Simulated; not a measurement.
Zincblende CaO, relaxed with r2SCAN, was run under altered settings. All numbers are computed, without spin polarisation but where a row says otherwise.

```
CELL_PARAMETERS angstrom
0.00000 2.60673 2.60673
2.60673 0.00000 2.60673
2.60673 2.60673 0.00000
ATOMIC_POSITIONS crystal
Ca 0.00000 0.00000 0.00000
O 0.25000 0.25000 0.25000
```

The base run's other keys:
```yaml
kpoints:
  mp_grid: { grid: [4, 4, 4] }
hamiltonian:
  xc: hse06
scf:
  occupations: { method: fixed }
  n_extra_bands: 4
```

It takes 12 iterations with 701 plane waves at 420 eV and 8 k points, and leaves a mean stress of +0.05 GPa. The gap over this mesh is 4.730 eV.

Outcomes, with energy and stress as changes against the base:

| setting | outcome | ΔF (meV/atom) | Δ mean stress (GPa) | gap on the mesh (eV) | iterations |
| --- | --- | --- | --- | --- | --- |
| PBE hybrid, exx coeff 0.05, omega 0.2078 1/Å | converged | – | +1.0 | 3.603 | 10 |
| scf.exx.max_outer_iter: 2 | converged | 0.0 | 0.0 | 4.730 | 16 |
| PBE hybrid, exx coeff 0.5, omega 0.3 1/Å | converged | – | -1.2 | 5.730 | 16 |
| PBE hybrid, exx coeff 0.2, omega 0.5 1/Å | converged | – | +0.4 | 3.953 | 10 |
| scf.max_iter: 2 | not converged | – | – | – | 4 |

A dash marks a value that wasn't obtained or can't be compared. Stress is positive in compression.

- PBE hybrid, exx coeff 0.05, omega 0.2078 1/Å. That is 5 % exact exchange, screened with ω = 0.2078 1/Å, against HSE06's 25 % screened at 0.208 1/Å. The mean stress moves by +1.0 GPa and the gap on the mesh by -1.127 eV (to 3.603). Totals of different functionals aren't comparable.
- PBE hybrid, exx coeff 0.5, omega 0.3 1/Å. That is 50 % exact exchange, screened with ω = 0.3 1/Å, against HSE06's 25 % screened at 0.208 1/Å. The mean stress moves by -1.2 GPa and the gap on the mesh by +1.000 eV (to 5.730). Totals of different functionals aren't comparable.
- PBE hybrid, exx coeff 0.2, omega 0.5 1/Å. That is 20 % exact exchange, screened with ω = 0.5 1/Å, against HSE06's 25 % screened at 0.208 1/Å. The mean stress moves by +0.4 GPa and the gap on the mesh by -0.777 eV (to 3.953). Totals of different functionals aren't comparable.
- scf.max_iter: 2. The calculation stopped without meeting its thresholds. It stopped after 4 iterations; the base needs 12. Nothing that it printed is a property of the solid. Error: did not converge after 2 iterations: dr2 = 2.06e-2 (threshold 1.00e-7), under the density mixer `msr1`, which `scf.mixing.algorithm: auto` chose by the deck's other keys (type `scf.mixing.algorithm: msr1` to keep it); this is the SCF of exchange-loop cycle 1 […]

Within 1 meV an atom, 0.1 GPa and 0.005 eV of the base stay: scf.exx.max_outer_iter: 2.

The program warns that its thresholds are loose for a hybrid's stress.

The meshes of the hybrids are coarse, so their gaps aren't converged to the digits shown.

Time and hardware: 6 timed runs behind this (inputs of 2 atoms; 1 unconverged or failed) lasted 1.3 to 3.7 s of wall time each (median 3.1 s), on 4 threads (processor not recorded). Among them: HSE06 single point, 3.1 s. Launch command: `dft run input.yaml --threads 4 --pin off --max-ram 3686MiB --backend cpu --events-out ev --progress --plain --runs-dir out`. The program was a development build.
